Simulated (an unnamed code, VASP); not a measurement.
Two plane-wave programs on Si6H4C

```xyz
22
Lattice="7.6806 0.0000 0.0000 0.0000 3.8403 0.0000 0.0000 0.0000 22.8087" Properties=species:S:1:pos:R:3 pbc="T T T"
Si    0.7407    0.0047   14.9778
Si    3.0996   -0.0047   14.9778
Si    0.0586    1.9207   13.8353
Si    3.7817    1.9196   13.8353
Si    1.9201    1.9201   12.3810
Si    5.7604    1.9201   12.5551
Si    1.9201    0.0000   11.0572
Si    5.7604    0.0000   11.1708
Si   -0.0223   -0.0004    9.7587
Si    3.8626    0.0004    9.7587
Si    0.0000    1.9201    8.4200
Si    3.8403    1.9201    8.4200
H    -1.1600    1.9201    7.5000
H     1.1600    1.9201    7.5000
H     2.6803    1.9201    7.5000
H     5.0003    1.9201    7.5000
H     0.9126    1.1425   17.2045
H     0.5969   -0.5640   17.5353
H     3.2434    0.5640   17.5353
H     2.9277   -1.1425   17.2045
C     1.1508    0.1213   16.8799
C     2.6895   -0.1213   16.8799
```

Alike in both runs: functional PBE; dispersion D3(BJ); k mesh 3 × 6 × 1; occupations gaussian, width 0.05 eV; no spin polarisation.

The unnamed code relaxed the structure, and its values are those at the end. VASP's run is a single point on that final structure, the one shown.

|  | VASP | unnamed code |
| --- | --- | --- |
| version | VASP 6.6.1 | unnamed code |
| potentials or method | VASP PAW PBE potentials, release 64 (Si, H, C) | scalar-relativistic, plane waves, PAW |
| plane-wave cutoff (eV) | 520 | 420 |
| valence electrons in the cell | 64 | 64 |

```tsv
	VASP	unnamed code	unnamed code less VASP
gap on the k mesh at the Fermi level (eV)	1.30	1.30	-0.002
least direct gap on the mesh (eV)	1.35	1.35	-0.002
rms of the force components (eV/Å)	0.045	0.044	-0.0014
dispersion energy (meV/atom)	-156.2	-156.2	-0.02
```

The unnamed code warned: «xc_potential_rough_in_thin_density».

Run times:

- unnamed code: 87 s of wall time on 8 threads of an Arm Neoverse V1, started by `dft run input.yaml --threads 8 --pin off --max-ram 12288MiB --backend cpu --events-out ev --progress --plain --runs-dir out`.

Each run was timed once on a shared host, so it is rough. The unnamed code's time covers its whole relaxation, of 23 steps. The unnamed code was a development build. These times show the scale of the cost.
